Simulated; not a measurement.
# InP$_{3}$, a slab in vacuum

```
In P
1.0
     5.16431    0.00000    0.00000
     0.41307    5.18837    0.00000
     0.00000    0.00000   17.79486
In P
2 6
Direct
  0.28471 0.28883 0.08276
  0.78882 0.75961 0.21642
  0.82007 0.79407 0.06888
  0.27937 0.83775 0.24473
  0.85191 0.30001 0.24329
  0.25231 0.23253 0.22425
  0.20250 0.77604 0.06107
  0.77944 0.22320 0.06308
```

Level: PBE, no spin polarisation; 420 eV; 4×4×1 (shifted by 0.5, 0.5, 0 steps) mesh; fermi-dirac occupations (width 0.1 eV); the program, fixed geometry.

- Formation energy: 0.40 eV an atom against the elements' usual phases (free molecules for gases, crystals otherwise, with no correction for O₂ or N₂), so at this geometry it isn't bound against them. Relaxing would lower it.
- Electronic structure: It is a metal, with about 5.1 states/eV a cell as the mean within 0.25 eV of the Fermi level, mostly P p (77 %).
- Forces: The largest is on P7: 2.86 eV/Å, components (2.84, -0.23, -0.19). It makes 178° with the line to a nearest neighbour, P3 at 1.97 Å, pointing away from it.

Origin: a slab in vacuum, so it need not be a known compound. Caveats: the exchange-correlation potential is rough where the density is thin; many states at the Fermi level without spin polarisation, so a magnetic state may lie lower; the k mesh is coarse if the cell is a metal; atoms or cell far from equilibrium; stress is the mean over slab and vacuum.

Run time: the run behind this (8 atoms in its input) took 20 s of wall time on 2 threads (processor not recorded). The program was a development build.
